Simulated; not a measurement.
Computed with DFT PBE, scalar-relativistic, plane waves, PAW. Each cell gets a short relaxation within its symmetry: 420 eV, a coarse mesh through Γ, smearing of 0.15 eV, at most 16 steps to 0.08 eV/Å and 0.8 GPa. No spin polarisation. Energies are free energies per atom, good to about 0.1 eV/atom between metallic cells, end volumes are rough, and groups of ends are read at 0.1 Å.

Two unrelaxed guesses for MgCd3Se4:

A.

```cif
data_structure
_symmetry_space_group_name_H-M 'I-42m'
_symmetry_Int_Tables_number 121
_cell_length_a 6.0300
_cell_length_b 6.0300
_cell_length_c 12.0600
_cell_angle_alpha 90.000
_cell_angle_beta 90.000
_cell_angle_gamma 90.000
_cell_volume 438.51
loop_
_atom_site_label
_atom_site_type_symbol
_atom_site_symmetry_multiplicity
_atom_site_Wyckoff_symbol
_atom_site_fract_x
_atom_site_fract_y
_atom_site_fract_z
_atom_site_occupancy
Mg1 Mg 2 a 0.00000 0.00000 0.00000 1
Cd1 Cd 4 d 0.50000 0.00000 0.25000 1
Cd2 Cd 2 b 0.50000 0.50000 0.00000 1
Se1 Se 8 i 0.25000 0.75000 0.12500 1
```

B.

```cif
data_structure
_symmetry_space_group_name_H-M 'Pm-3m'
_symmetry_Int_Tables_number 221
_cell_length_a 6.1501
_cell_length_b 6.1501
_cell_length_c 6.1501
_cell_angle_alpha 90.000
_cell_angle_beta 90.000
_cell_angle_gamma 90.000
_cell_volume 232.62
loop_
_atom_site_label
_atom_site_type_symbol
_atom_site_symmetry_multiplicity
_atom_site_Wyckoff_symbol
_atom_site_fract_x
_atom_site_fract_y
_atom_site_fract_z
_atom_site_occupancy
Mg1 Mg 1 b 0.50000 0.50000 0.50000 1
Cd1 Cd 3 c 0.00000 0.50000 0.50000 1
Se1 Se 3 d 0.50000 0.00000 0.00000 1
Se2 Se 1 a 0.00000 0.00000 0.00000 1
```

Task: Does the order of the two change on relaxation?

Result: As given, A is lower by 0.69 eV/atom. Relaxed, A is lower by 0.60 eV/atom, so the order holds. A goes from I-42m at 27.4 Å³/atom to I-42m at 29.1 Å³/atom and gains 0.02 eV/atom. B goes from Pm-3m at 29.1 Å³/atom to Pm-3m at 23.9 Å³/atom and gains 0.12 eV/atom. The closest pair in A goes from Cd–Se and Mg–Se at 2.61 Å to Mg–Se at 2.60 Å. The closest pair in B goes from Cd–Se, Mg–Cd and Se–Se at 3.08 Å to Cd–Se, Mg–Cd and Se–Se at 2.88 Å. At the end: counting Se atoms around Cd and Mg (those within 1.25 times the shortest such distance or 1.15 times the sum of covalent radii, 1.27 where that leaves under three; a plus sign parts nearer from farther groups; the shortest distance is added where it exceeds 1.18 times the sum of covalent radii), A has Mg 4, Cd 4 and B has Mg 12+8 from 4.1 Å, Cd 4.

Timing: of two of the runs behind this (PBE cell relaxation; inputs of 8 atoms), the shorter took 29 s of wall time and the longer 58 s, on one thread of Arm Neoverse V1. Launch command: `dft run input.yaml --threads 1 --pin off --max-ram 2560MiB --backend cpu --events-out ev --progress --plain --runs-dir out`. The hosts were shared, and the program was a development build.
